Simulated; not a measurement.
Input

```yaml
crystal:
  lattice:
    - [14.0, 0.0, 0.0]
    - [0.0, 14.4, 0.0]
    - [0.0, 0.0, 14.8]
  atoms:
    - { symbol: Ta, position: [0.5, 0.5, 0.5], spin: 3.0 }
  symmetry: { detect: false, time_reversal: true }
hamiltonian:
  xc: blyp
  pseudopotentials:
    kind: paw
    paw:
      Ta: "pseudopotentials/Ta.paw"
basis:
  ecutwfc: 420
  fft_grid_basis: typed
kpoints:
  mp_grid: { grid: [1, 1, 1], shift: [0, 0, 0] }
magnetization:
  spin_polarized: true
scf:
  occupations: { method: fermi_dirac, width: 0.01 }
```

and its output:

```
Engine: dft, x86_64-unknown-linux-gnu
Pseudopotentials: kind: paw
Pseudopotential: Ta, paw, valence charge 13, recommended cutoff 420 eV (normal) 
Functional definition: BLYP
  parameter beta = 0.0042
  parameter a = 0.04918
  parameter b = 0.132
  parameter c = 0.2533
  parameter d = 0.349
  exchange = b88_x(beta = beta)
  correlation = lyp_c(a = a, b = b, c = c, d = d)
Crystal: 1 atoms, lattice volume = 2983.680 Å³
Basis set: ecut = 420 eV, 58327 PW (Γ), exchange–correlation on 192×200×200 points (8 copies of the dense FFT grid, shifted against one another)
Bands: 12, of which v1, the nominal top of the filled ones, is band 7 counted from 1 (6 counted from 0)
Symmetry: 1 space group operations
k-points: 1
Non-local potential: Ta, projectors of the file, l = 0: 3, l = 1: 2, l = 2: 2, l = 3: 1
PAW form: soft (Blöchl's): semilocal exchange-correlation on the pseudo side does not see the compensation charge
PAW frozen core: Ta, regenerated for the run's functional, and the local potential with it (the file was generated under x = pbe(κ = 0.804, μ = 0.2195149727645171), c = pbe(β = 0.06672455060314922))
PAW one-centre angular grid: Ta, 590 points (default); XC on 64 Gauss nodes
Initial density: superposition of atomic densities (neutral atoms: chi_scale 0, normalization atom)
Starting moments: Σ|m| = 3 μB on 1 of 1 site
Initial wavefunctions: pseudopotential atomic-orbital guess
Functional: x = b88, c = lyp
iter 1 solved again at ethr=2.98e-5 eV; its pass at ethr=3.10e-3 eV (dr2=3.88e-3 eV) is discarded
SCF iter   1: F=—  HF=-9948.973046 eV  |F-HF|=—  |Δ(HF+E_count)|=         —  Δρ=4.19e-4 (↑4.19e-4 ↓2.32e-4)  dr2=4.87e-3  dr2_m=2.59e-3  M=3.000 μB ∫|m|=3.005 μB  β_m=0.30  ethr=2.98e-5  ⟨swp⟩=3.0  Hψ=215  notcnv=0
Mixer restart at iter 1: flushing history
eigensolver tolerance schedule calibrated: the retry pair's looser diagonalisation under-reported the residual by θ = 0.20 (0.10/decade); ethr = c·dr2/N_el runs at the constant in force after the calibration composes with the one it found (an armed cap, an earlier calibration), c = 9.8e-2
spin=Collinear: Resta preconditioning applied to the charge; magnetization (m = ρ↑ − ρ↓) channel mixes plain (no charge-response kernel on spin).
SCF iter   2: F=—  HF=-9949.042059 eV  |F-HF|=—  |Δ(HF+E_count)|=         —  Δρ=5.56e-3 (↑5.56e-3 ↓1.62e-4)  dr2=3.06e-1  dr2_m=2.12e-1  M=3.000 μB ∫|m|=3.009 μB  β_m=0.30  ethr=2.98e-5  ⟨swp⟩=3.0  Hψ=48  notcnv=0
Mixer restart at iter 2: flushing history
SCF iter   3: F=—  HF=-9949.154961 eV  |F-HF|=—  |Δ(HF+E_count)|=   1.13e-1  Δρ=4.14e-3 (↑4.14e-3 ↓1.23e-4)  dr2=1.69e-1  dr2_m=1.19e-1  M=3.000 μB ∫|m|=3.011 μB  β_m=0.65  ethr=2.98e-5  ⟨swp⟩=3.0  Hψ=66  notcnv=0
SCF iter   4: F=—  HF=-9949.296437 eV  |F-HF|=—  |Δ(HF+E_count)|=   1.41e-1  Δρ=5.20e-4 (↑5.20e-4 ↓6.20e-5)  dr2=3.15e-3  dr2_m=1.48e-3  M=3.000 μB ∫|m|=3.017 μB  β_m=0.59  ethr=2.98e-5  ⟨swp⟩=4.5  Hψ=76  notcnv=0
SCF iter   5: F=—  HF=-9949.297097 eV  |F-HF|=—  |Δ(HF+E_count)|=   6.60e-4  Δρ=7.26e-5 (↑7.26e-5 ↓2.60e-5)  dr2=7.72e-5  dr2_m=1.83e-5  M=3.000 μB ∫|m|=3.017 μB  β_m=0.74  ethr=2.37e-5  ⟨swp⟩=2.5  Hψ=51  notcnv=0
SCF iter   6: F=—  HF=-9949.297098 eV  |F-HF|=—  |Δ(HF+E_count)|=   8.88e-7  Δρ=9.04e-6 (↑9.04e-6 ↓4.96e-6)  dr2=1.76e-6  dr2_m=4.80e-7  M=3.000 μB ∫|m|=3.017 μB  β_m=0.80  ethr=5.81e-7  ⟨swp⟩=2.5  Hψ=38  notcnv=0
SCF iter   7: F=—  HF=-9949.297100 eV  |F-HF|=—  |Δ(HF+E_count)|=   1.63e-6  Δρ=2.61e-6 (↑2.61e-6 ↓1.09e-6)  dr2=1.93e-7  dr2_m=6.15e-8  M=3.000 μB ∫|m|=3.017 μB  β_m=0.73  ethr=1.32e-8  ⟨swp⟩=3.0  Hψ=37  notcnv=0
SCF iter   8: F=—  HF=-9949.297100 eV  |F-HF|=—  |Δ(HF+E_count)|=   1.35e-7  Δρ=1.05e-6 (↑1.05e-6 ↓6.41e-7)  dr2=1.07e-8  dr2_m=1.65e-8  M=3.000 μB ∫|m|=3.017 μB  β_m=0.87  ethr=1.45e-9  ⟨swp⟩=3.0  Hψ=37  notcnv=0
iter 9 did not close the SCF: its close was put off for the exchange–correlation potential of the local minority spin (scf_convergence_deferred on its scf_iter line)
SCF iter   9: F=-9949.297100 eV  HF=-9949.297100 eV  |F-HF|=9.22e-10  |Δ(HF+E_count)|=   7.97e-8  Δρ=4.13e-7 (↑4.13e-7 ↓2.20e-7)  dr2=6.34e-9  dr2_m=1.69e-9  M=3.000 μB ∫|m|=3.017 μB  β_m=0.80  ethr=8.06e-11  ⟨swp⟩=1.0  Hψ=69  notcnv=0
SCF iter  10: F=-9949.297100 eV  HF=-9949.297100 eV  |F-HF|=8.82e-10  |Δ(HF+E_count)|=   2.63e-9  Δρ=1.82e-7 (↑1.82e-7 ↓7.76e-8)  dr2=4.69e-10  dr2_m=3.43e-10  M=3.000 μB ∫|m|=3.017 μB  ethr=4.77e-11  ⟨swp⟩=1.0  Hψ=67  notcnv=0
SCF 1 converged in 10 iterations: F = -9949.297100 eV  dr2 = 4.69e-10
iteration 10: the least curvature of the free energy that was read at this close is 0.001 (0.083 in the run's own bands): near zero (its residual is 0.002), and the free energy falls along no way that was tried (none was if the reading's last walks met no value under 0.05)
SCF converged after 10 iterations
Magnetization: 3.0000 μB (8.0000 up, 5.0000 down)
Absolute magnetization: 3.0172 μB (∫|ρ↑−ρ↓|, with the PAW one-centre terms)
Spin contamination: 0.0049 ħ² per cell (⟨S²⟩ above its minimum at these occupations)
Per-site moments (μB) at R_I (Å): [(3.0000136700364193, 5.775)]
Free energy (F): -9949.297100 eV
Harris-Foulkes:  -9949.297100 eV  (|F-HF|=8.82e-10)
Internal energy: -9949.297100 eV  (E = F + TS)
E sigma→0 (E₀):  -9949.297100 eV
Fermi energy:    -3.637292 eV
--- Per-component energies (eV) ---
  E_band       = -398.468875
  E_kinetic    = 357.184795
  E_local      = -2430.951784  (includes V_loc(G=0)·N_el)
  E_nonlocal   = 14.943295
  E_hartree    = 980.507559
  E_xc         = -209.305507
  E_vxc        = -191.716153  (∫ρ·V_xc dr)
  E_paw        = -8422.291001  (= ΣΔE_a)
  E_vpaw       = -108.944644  (= ΣTr[D̂ρ^β])
  E_aug_tail   = 0.000171  (compensation charges beyond the density's cutoff)
  E_ewald      = -239.619320
  E_core_change = 0.234691  (= ΣΔE_core)
  E_smearing   = -0.000000  (= −TS)
  E_closure    = 0.000000  (closes the sum)
  Σ components = -9949.297100   (vs F -9949.297100, Δ=0.00e0)
--- Band table (eV) ---
  k-point 0 ↑: bands = ["-72.7148", "-39.2927", "-39.2927", "-39.2927", "-5.4096", "-3.9439", "-3.9439", "-3.9439", "-3.3347", "-3.3347", "-1.2246", "-1.2238"]
  k-point 0 ↓: bands = ["-71.8044", "-38.0884", "-38.0884", "-38.0884", "-4.5650", "-2.6756", "-2.6755", "-2.1988", "-2.1987", "-2.1986", "-0.8835", "-0.8818"]
```

Launched by

```sh
dft run input.yaml --threads 4 --pin off --max-ram 8192MiB --backend cpu --events-out ev --progress --plain --runs-dir out
```

On 4 threads of Intel(R) Xeon(R) Platinum 8259CL CPU @ 2.50GHz (Skylake/Cascade Lake) (shared host) this took about 60 s of wall time and 220 s of CPU time, with 1.8 GiB at the peak.
